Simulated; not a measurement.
**Li3ClO: the cell at several levels of theory**

One table from this session's results is given with a row withheld; the runs are named, their logs left out.

The runs shown are made with an electronic-structure code. PAW datasets, plane waves, zero pressure. These are computed values for a spin-unpolarised cell that may be hypothetical; none is a measurement.

## Starting point

This is the cell as the run starts from it, not yet at rest; its lengths are not the crystal's.

Space group Pm-3m (No. 221), cubic; a = 3.567 Å in the conventional setting, 9.08 Å³ an atom. Around Cl lie 12 Li at 2.52 Å; around O lie 6 Li at 1.78 Å; around Li lie 2 O at 1.78 Å and 4 Cl at 2.52 Å.

The structure in full:

```cif
data_structure
_symmetry_space_group_name_H-M 'Pm-3m'
_symmetry_Int_Tables_number 221
_cell_length_a 3.5675
_cell_length_b 3.5675
_cell_length_c 3.5675
_cell_angle_alpha 90.000
_cell_angle_beta 90.000
_cell_angle_gamma 90.000
_cell_volume 45.40
loop_
_atom_site_label
_atom_site_type_symbol
_atom_site_symmetry_multiplicity
_atom_site_Wyckoff_symbol
_atom_site_fract_x
_atom_site_fract_y
_atom_site_fract_z
_atom_site_occupancy
Cl1 Cl 1 a 0.00000 0.00000 0.00000 1
O1 O 1 b 0.50000 0.50000 0.50000 1
Li1 Li 3 c 0.50000 0.50000 0.00000 1
```

Set-up of the first run:

The input, input.yaml:

```yaml
crystal:
  lattice:
    - [3.56746988, 0.0, 0.0]
    - [0.0, 3.56746988, 0.0]
    - [0.0, 0.0, 3.56746988]
  atoms:
    - { symbol: Cl, position: [0.0, 0.0, 0.0] }
    - { symbol: O, position: [0.5, 0.5, 0.5] }
    - { symbol: Li, position: [0.5, 0.5, 0.0] }
    - { symbol: Li, position: [0.5, 0.0, 0.5] }
    - { symbol: Li, position: [0.0, 0.5, 0.5] }
kpoints:
  mp_grid: { grid: [6, 6, 6] }
hamiltonian:
  xc: pbe
scf:
  occupations: { method: fermi_dirac, width: 0.02 }
relax:
  f_tol: 0.005
  cell: {}
```

Run with:

```console
dft run input.yaml --threads 4 --pin off --max-ram 7372MiB --backend cpu --events-out ev --progress --plain --runs-dir out
```

Among the steps run: PBE: cell and atoms; Relaxation with r2SCAN; Relaxation with PBEsol; Relaxing with LDA.

One of the session's tables, all rows but one given; the rest of the session is left out.

```
 level  a (Å)  volume (Å³/atom)
   PBE  3.885            11.732
r2SCAN      ?                 ?
PBEsol  3.840            11.326
   LDA  3.770            10.720
```

Estimate the missing values for r2SCAN.

As computed: a (Å): 3.849; volume (Å³/atom): 11.404. In the column «a (Å)» it lies between PBEsol (3.840) and PBE (3.885).

In words: The first relaxation changed the volume by +29.2 % from the start. LDA gives the smallest cell and PBE the largest; they differ by 9.4 % in volume, a mean of 3.1 % in length.

Wall-clock times with 5 atoms in the input: PBEsol relaxation, 2.1 s; LDA relaxation, 3.3 s; PBE relaxation, 4.2 s; r2SCAN relaxation, 4.4 s. They ran on 4 threads of Intel Xeon Platinum 8259CL (Skylake/Cascade Lake). The times give a sense of scale, and aren't a controlled comparison. The hosts were shared, and the program was a development build.
